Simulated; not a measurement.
**GePd at a changed volume — 73Ge nuclear quadrupole resonance**

Cell: a COD entry, relaxed with PBE at fixed cell and then changed (volume scaled by 0.96, ions relaxed).

Space group Pnma (No. 62); a = 5.7039, b = 3.4340, c = 6.1744 Å.

| site | Wyckoff | site symmetry | x | y | z |
| --- | --- | --- | --- | --- | --- |
| Ge | 4c | .m. | 0.8196 | 0.7500 | 0.5752 |
| Pd | 4c | .m. | 0.9919 | 0.7500 | 0.1871 |

One atom of each set is listed.

Level of theory: DFT, PBE, plane waves and PAW, scalar-relativistic, 420 eV cutoff, Γ-centred 8×13×8 k-points, Fermi–Dirac smearing 0.05 eV.

73Ge: I = 9/2, Q = -196.0 mb (year-2017 value). Static lattice, zero field.

Q: At which frequencies do the 73Ge NQR lines lie?

A: For I = 9/2 and η = 0 the lines are |C_Q|/24 times 1, 2, 3 and 4; η shifts the lowest up most.

```json
{"site": "Ge", "atoms": "4", "V_zz (10²¹ V/m²)": "-5.96", "C_Q (MHz)": "28.2", "η": "0.18", "line frequencies (MHz)": "1.47, 2.28, 3.51, 4.69"}
```

With no gap above 0.1 eV, as in a metal, the gradients can converge slowly in k. Without spin–orbit coupling (the program notes it for Pd) the gradients can shift by some per cent, and by up to a factor of two, as the program warns. At this changed cell the PBE pressure is 14 GPa.

Run time: the run behind this (8 atoms in its input) took 3.9 min of wall time on one thread of Intel Xeon Platinum 8488C (Sapphire Rapids), with a peak memory of 1.5 GiB. Launch command: `dft run input.yaml --threads 1 --pin off --max-ram 3072MiB --backend cpu --events-out ev --progress --plain --runs-dir out`. The host was shared, so the time is rough. The program was a development build.
